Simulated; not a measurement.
# CoTe2 (Mattagamite): the cost of one run

Method: DFT PBE+U (U_eff = 3.3 eV on Co 3d), scalar-relativistic, plane waves, PAW.

**1. The structure to begin with**

It takes space group Pnnm (No. 58, orthorhombic). Conventional cell: a = 5.301 Å, b = 6.298 Å, c = 3.882 Å, α = 90.00°, β = 90.00°, γ = 90.00°. Co (site symmetry 2/m) has 6 Te at 2.55 to 2.60 Å as nearest neighbours. Te (site symmetry m) is surrounded by 3 Co at 2.55 to 2.60 Å and 1 Te at 2.92 Å.

Coordinates:

```cif
data_structure
_symmetry_space_group_name_H-M 'Pnnm'
_symmetry_Int_Tables_number 58
_cell_length_a 5.3010
_cell_length_b 6.2980
_cell_length_c 3.8820
_cell_angle_alpha 90.000
_cell_angle_beta 90.000
_cell_angle_gamma 90.000
_cell_volume 129.60
loop_
_atom_site_label
_atom_site_type_symbol
_atom_site_symmetry_multiplicity
_atom_site_Wyckoff_symbol
_atom_site_fract_x
_atom_site_fract_y
_atom_site_fract_z
_atom_site_occupancy
Co1 Co 2 a 0.00000 0.00000 0.00000 1
Te1 Te 4 g 0.22000 0.36000 0.00000 1
```

Starting moments: Co 5.00 μB.

**2. A coarse mesh, to find the state of the open shells**

Input file input.yaml:

```yaml
crystal:
  lattice:
    - [5.301, 0.0, 0.0]
    - [0.0, 6.298, 0.0]
    - [0.0, 0.0, 3.882]
  atoms:
    - { symbol: Co, position: [0.0, 0.0, 0.0], spin: 5.0 }
    - { symbol: Co, position: [0.5, 0.5, 0.5], spin: 5.0 }
    - { symbol: Te, position: [0.22, 0.36, 0.0] }
    - { symbol: Te, position: [0.28, 0.86, 0.5] }
    - { symbol: Te, position: [0.78, 0.64, 0.0] }
    - { symbol: Te, position: [0.72, 0.14, 0.5] }
basis:
  ecutwfc: 420
  ecutrho_ratio: 4
kpoints:
  mp_grid: { grid: [3, 2, 4] }
hamiltonian:
  xc: pbe
  hubbard: { sites: [{ species: Co, l: d, u_eff: 3.3 }] }
scf:
  occupations: { method: gaussian, width: 0.05 }
output:
  forces: true
  stress: true
  eigenvalues: true
  populations: true
  hubbard: { sites: [{ species: Co, l: d }] }
magnetization:
  spin_polarized: true
```

Run with:

```sh
> dft run input.yaml --threads 8 --pin off --max-ram 22528MiB --backend cpu --events-out ev --progress --plain --runs-dir out
```

Q: Estimate wall time and peak memory on 8 threads of Arm Neoverse V1, shared host.

About 19 s, with a peak of 0.84 GiB.
